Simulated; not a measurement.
**ZrSe₂: Zr-91 NMR of the central transition**

Cell: a Materials Project structure (computed, not necessarily an observed phase) whose atoms were relaxed with PBE, the cell held.

```
Zr Se
1.0
     3.81115    0.00000    0.00000
    -1.90558    3.30055    0.00000
     0.00000    0.00000    6.39991
Zr Se
1 2
Direct
  0.00000 0.00000 0.00000
  0.66667 0.33333 0.75396
  0.33333 0.66667 0.24604
```

Sites (sets of like atoms) are named by element and the number of their first atom in this list.

Level of theory: DFT, r2SCAN, plane waves and PAW, scalar-relativistic, 500 eV cutoff, Γ-centred 10×10×5 k-points, Fermi–Dirac smearing 0.01 eV.

Zr-91 has I = 5/2 and Q = -176.0 mb (Pyykkö 2018); at 35.2 T its Larmor frequency is ν₀ = 139.9 MHz. Only the quadrupole interaction is simulated: positions count from each site's isotropic chemical shift, and J coupling is left out, as are shift anisotropy and dipolar coupling, which fast spinning averages.

**Question.** Give C_Q, η, the quadrupolar product P_Q = |C_Q|(1 + η²/3)^½, the second-order isotropic shift and the breadth of the pattern (fast magic-angle spinning) for each Zr site.

**Answer.** 

```json
{"site": "Zr", "first shell": "6 Se at 2.71 Å", "C_Q (MHz)": "8.67", "η": "0.00", "P_Q (MHz)": "8.67", "δ_QIS (ppm)": "-23.0", "breadth (kHz)": "6.90"}
```

δ_QIS = −(ν_Q²/30ν₀²)[I(I+1) − 3/4](1 + η²/3) × 10⁶ ppm with ν_Q = 3|C_Q|/[2I(2I−1)]; it falls as 1/B₀² in ppm, and the breadth as 1/B₀ in kHz.

An axis of threefold or higher order runs through Zr, so V_zz lies along it and η is zero.

Without spin–orbit coupling (the program notes it for Zr) the gradients can shift by some per cent, and by up to a factor of two, as the program warns.

Time and hardware: the run behind this (3 atoms in its input) took 24 s (wall time) on one thread of Arm Neoverse V2, with a peak memory of 0.62 GiB. Command: `dft run input.yaml --threads 1 --pin off --max-ram 3072MiB --backend cpu --events-out ev --progress --plain --runs-dir out`. The host was shared with other jobs. The program was a development build.
